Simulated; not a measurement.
**LuAs: all-electron results**

```yaml
crystal:
  lattice:
    - [0.00000, 2.84865, 2.84865]
    - [2.84865, 0.00000, 2.84865]
    - [2.84865, 2.84865, 0.00000]
  atoms:
    - { symbol: Lu, position: [0.00000, 0.00000, 0.00000] }
    - { symbol: As, position: [0.50000, 0.50000, 0.50000] }
```

Atoms are numbered in the order listed.

The structure comes from a relaxation in the same program, started in the rocksalt type, and has space group Fm-3m. Whether it is a known phase or the ground state wasn't checked.

Spin–orbit coupling is left out, though it moves levels of the heavy atoms by tenths of an eV or more.

Methods: DFT, PBE, all-electron LAPW, scalar-relativistic; DFT, PBE, PAW with the program's default frozen-core files, scalar-relativistic.

For LAPW: a Γ-centred 10×10×10 k mesh, Fermi–Dirac smearing of 0.05 eV, basis error target 0.5 meV/atom, no spin polarisation. PAW takes a cutoff of 420 eV at this cell. The runs share mesh, smearing and spin set-up. Values come from LAPW unless marked.

* Bader charges (from the PAW run): Lu1 +1.68, As2 -1.68 e
* Volume per atom: 23.12 Å³
* Pressure at this cell: 0.01 GPa

Give the computed value. Band gap.

none: bands cross the Fermi level, a metal.

Löwdin charges (with 0.04 e of the cell spilling out of the atomic basis, so their sizes and signs hang on that basis): what does the calculation give?

Lu1 0.45, As2 -0.41 e.

Give the computed value. Density of states at the Fermi level (0.2 eV bin).

0.17 states/eV per cell.

Time and hardware: of two timed runs behind this (inputs of 2 atoms), the shorter took 17 s of wall time and the longer 35 s, on one thread (processor not recorded). The program was a development build.
